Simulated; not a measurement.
AlAs₄: from a guess to a relaxed structure

The calculation used DFT PBE, scalar-relativistic, plane waves, PAW. Cutoff 420 eV, Gaussian smearing, Γ-centred meshes. Cell and atoms relax first on a coarse mesh, the cell is then made exact in the group found at 0.06 to 0.08 Å, and last on a converged mesh; the steps can't lower the symmetry of their start. No spin polarisation.

The guess for AlAs₄ was proposed by analogy with related compounds (P2_1/c, No. 14). Its size is a guess.

```xyz
10
Lattice="5.3000 0.0000 0.0000 0.0000 5.2500 0.0000 -1.2709 0.0000 7.5944" Properties=species:S:1:pos:R:3 pbc="T T T"
Al   -0.6354    2.6250    3.7972
Al    0.0000    0.0000    0.0000
As    2.9837    1.4700    5.9236
As    1.4635    1.9950    4.5566
As    1.0454    3.7800    1.6708
As    2.5657    3.2550    3.0378
As    3.6192    1.1550    2.1264
As    2.0989    0.6300    0.7594
As    0.4100    4.0950    5.4680
As    1.9302    4.6200    6.8350
```

Energies over the elements count from the elements' standard structures at the same level, with no fitted energy shifts.

Q: What does it relax into?

A: The symmetry stays P2_1/c (No. 14). The volume per atom grows by 3.4 %, from 21.1 to 21.8 Å³. The shortest distance goes from 2.11 Å (As–As) to 2.49 Å (As–As). The end is written in a standard setting, so origin, axes and order of atoms can differ from the start's. Conventional cell: a = 5.348 Å, b = 5.381 Å, c = 7.750 Å, β = 101.6°. Around Al lie 6 As at 2.62–2.71 Å; As on its first site is surrounded by 2 As at 2.49–2.50 Å and 2 Al at 2.62–2.66 Å; around As on its second site lie 3 As at 2.49–2.62 Å and 1 Al at 2.71 Å.

Space group P2_1/c (No. 14). a = 5.348 Å, b = 5.381 Å, c = 7.750 Å, α = 90.00°, β = 101.57°, γ = 90.00°
```csv
atom,site,symmetry,x,y,z
Al,2a,-1,0.0000,0.5000,0.5000
As,4e,1,0.7885,0.3117,0.7538
As,4e,1,0.3726,0.1528,0.5814
```

Q: Give its energy and gap.

A: The energy over the elements is −0.03 eV/atom. The gap on the 6×6×4 mesh of the 10-atom cell is 0 eV (a metal).

The last run used Gaussian smearing of 0.10 eV. The k mesh leaves some 4 meV/atom of noise in the energy of each metallic cell. The reference form of As is held partly by dispersion forces, which this level lacks. A structure relaxed within its symmetry needn't be a true minimum. Another cell of the same search, in P-3m1, lies 42 meV/atom lower, so this cell isn't the stable form at this level.

Run times: 3 of the runs behind this (PBE cell relaxation; inputs of 10 atoms) took 93 s to 7.6 min of wall time each, on one thread of Arm Neoverse V2. Launch command: `dft run input.yaml --threads 1 --pin off --max-ram 2560MiB --backend cpu --events-out ev --progress --plain --runs-dir out`. The hosts were shared, so the times are rough. The program was a development build.
